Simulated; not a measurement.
Computed with DFT PBE, scalar-relativistic, plane waves, PAW. Settings: cutoff 420 eV, Γ-centred meshes spaced at most about 0.3 Å⁻¹ (2π included), Gaussian smearing. No spin polarisation in the final relaxations.

These are static total energies at zero pressure.

Two relaxed structures of MgZnO₂:

A.

```xyz
4
Lattice="3.0397 0.0000 0.0000 0.0000 3.0397 0.0000 0.0000 0.0000 4.2877" Properties=species:S:1:pos:R:3 pbc="T T T"
Mg    1.5199    1.5199    2.1438
Zn    0.0000    0.0000    0.0000
O     0.0000    0.0000    2.1438
O     1.5199    1.5199    0.0000
```

B.

```xyz
4
Lattice="3.2812 0.0000 0.0000 0.0000 3.2812 0.0000 0.0000 0.0000 4.5496" Properties=species:S:1:pos:R:3 pbc="T T T"
Mg    0.0000    0.0000    0.0000
Zn    1.6406    1.6406    2.2748
O     1.6406    0.0000    1.1195
O     0.0000    1.6406    3.4302
```

Question: Which would you expect to be lower, and how large is the difference?

Answer: B is lower, by 29 meV/atom. A has Mg and Zn ordered on rock salt sites, space group P4/mmm (No. 123), 9.9 Å³/atom and a gap of 1.47 eV on its mesh; B has Mg and Zn ordered on zinc blende sites, space group P-4m2 (No. 115), 12.2 Å³/atom and a gap of 1.90 eV. Counting O atoms around Mg and Zn (those within 1.25 times the shortest such distance or 1.15 times the sum of covalent radii), A has Mg 6, Zn 6 and B has Mg 4, Zn 4. The lower one is the more open, so pressure narrows the difference. In A, Mg is surrounded by 6 O at 2.14–2.15 Å; Zn is surrounded by 6 O at 2.14–2.15 Å; O on its first site is surrounded by 2 Zn at 2.14 Å and 4 Mg at 2.15 Å; 1 more site not described. In B, around Mg lie 4 O at 1.99 Å; around Zn lie 4 O at 2.01 Å; O has 2 Mg at 1.99 Å and 2 Zn at 2.01 Å. Both come from invented guesses.

Kohn–Sham gaps at this level usually fall short of measured ones. Cells relaxed within their symmetry can be saddle points.

Cost: of two of the runs behind this (PBE cell relaxation; inputs of 4 atoms), the shorter needed 10 s of wall time and the longer 70 s, on one thread of Intel Xeon at 2.7 GHz. Launch command: `dft run input.yaml --threads 1 --pin off --max-ram 2560MiB --backend cpu --events-out ev --progress --plain --runs-dir out`. The hosts were shared with other jobs. The program was a development build.
